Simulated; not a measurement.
Run this with the program, Python API and show what comes out.

`bes.py`:
```python
# -*- coding: utf-8 -*-
"""Random S-Se cells of 8 mixed sites, after relaxing cells and atoms."""

from collections import Counter
import csv
import logging
import sys

import dft as az
import numpy as np

logging.basicConfig(stream=sys.stdout, format="%(levelname)s:%(name)s:%(message)s")
log = logging.getLogger("calc")
log.setLevel(logging.INFO)

FUNCTIONAL = "pbe"
ECUT = 550
SCF_TOL = 1e-09
KSPACING = 0.3
OCCUPATIONS = "fermi_dirac"
SIGMA = 0.02


def zincblende(A, B, a):
    return (
        az.Lattice.fcc(a)
        .space_group(216)
        .atom(A, (0, 0, 0))
        .atom(B, (0.25, 0.25, 0.25))
        .primitive()
    )

A_FIRST, A_LAST = 4.85, 5.07


def solve(name, crystal):
    calc = (
        crystal.calculation()
        .functional(FUNCTIONAL)
        .basis(ECUT)
        .scf(tolerance=SCF_TOL)
        .kpoints(spacing=KSPACING)
        .occupations(OCCUPATIONS, width=SIGMA)
        .band_table()
    )
    calc = calc.relax(force_tolerance=0.01, max_steps=60, cell=True)
    return calc.run(threads=1)


def volume_per_atom(outcome):
    return abs(np.linalg.det(outcome.lattice.cell_ang)) / len(outcome.lattice.sites)


def counts(outcome):
    return Counter(site.symbol for site in outcome.lattice.sites)


def gap_ev(outcome):
    # nan where the run reports no band edges: a metal, overlapping bands, or a gap that is small against the smearing
    edges = outcome.report.get("band_edges_ev")
    return edges[1] - edges[0] if edges else float("nan")

phases = {"BeS": zincblende("Be", "S", A_FIRST), "BeSe": zincblende("Be", "Se", A_LAST)}
for k in [3]:
    a = A_FIRST + (A_LAST - A_FIRST) * k / 8
    supercell = zincblende("Be", "S", a).supercell(2).resolved()
    for seed in [73]:
        drawn = supercell.site_disorder().occupy("S", S=8 - k, Se=k).random(seed=seed)
        phases[f"S{8 - k}Se{k} seed {seed}"] = drawn.crystal

done = {}
for name, crystal in phases.items():
    done[name] = solve(name, crystal)
    log.info(f"{name}: {done[name].report['energy_sigma0_ev']:.4f} eV, {len(done[name].lattice.sites)} atoms")

# x is the share of the second element on the mixed sites; both end members stand on this same lattice
x = {name: counts(o)["Se"] / (counts(o)["S"] + counts(o)["Se"]) for name, o in done.items()}
first, last = min(x, key=x.get), max(x, key=x.get)
energy = {name: o.report["energy_sigma0_ev"] / len(o.lattice.sites) for name, o in done.items()}
volume = {name: volume_per_atom(o) for name, o in done.items()}
rows = []
for name in sorted(done, key=x.get):
    line = lambda table: (1 - x[name]) * table[first] + x[name] * table[last]
    rows.append((name, x[name], 1000 * (energy[name] - line(energy)), volume[name], 100 * (volume[name] / line(volume) - 1), gap_ev(done[name])))
with open("random_alloy.csv", "w", newline="") as handle:
    writer = csv.writer(handle)
    writer.writerow(["cell", "x(Se)", "E_mix (meV/atom)", "V (A^3/atom)", "excess V (%)", "gap (eV)"])
    writer.writerows([round(v, 4) if isinstance(v, float) else v for v in row] for row in rows)
print(open("random_alloy.csv").read())
xs, gaps = np.array([row[1] for row in rows]), np.array([row[5] for row in rows])
bow = xs * (1 - xs)
if np.isfinite(gaps).all():
    print("bowing parameter of these cells", round(float(bow @ ((1 - xs) * gaps[0] + xs * gaps[-1] - gaps) / (bow @ bow)), 2), "eV")
```

`python bes.py` gives:
```text
DeckWarning: relax.cell: scf.convergence.dr2_threshold = 1e-9 eV is looser than the 2e-10 eV advised for a relaxation that steers and ends on the stress (1e-10 eV for each atom of the cell: 2). What [...]
INFO:calc:BeS: -996.9658 eV, 2 atoms
INFO:calc:BeSe: -5563.4378 eV, 2 atoms
INFO:calc:S5Se3 seed 73: -21674.8891 eV, 16 atoms
cell,x(Se),E_mix (meV/atom),V (A^3/atom),excess V (%),gap (eV)
BeS,0.0,0.0,14.4902,0.0,3.1448
S5Se3 seed 73,0.375,15.8315,15.5297,-0.2149,2.5552
BeSe,1.0,0.0,17.3516,0.0,2.6742

bowing parameter of these cells 1.76 eV
```
(Warnings from the package without file and line, shortened.)

What to keep in mind:
- Absolute energies stand on the zero of these potentials, so only differences at equal settings mean something.
- Semilocal gaps usually lie well under measured ones.
- Gaps and levels are Kohn-Sham values on a finite set of k-points, without spin-orbit coupling.
- Cells of eight mixed sites are far from the random limit, and both end members stand on the same lattice, which need not be their own. Differences under 10 to 15 meV an atom lie within the error of mesh and functional.
- The cells are prototypes set up for this calculation and needn't exist.
- Wall time of the script: 3.1 min on 1 thread of Arm Neoverse V1, on a shared host, peak memory 0.72 GiB.
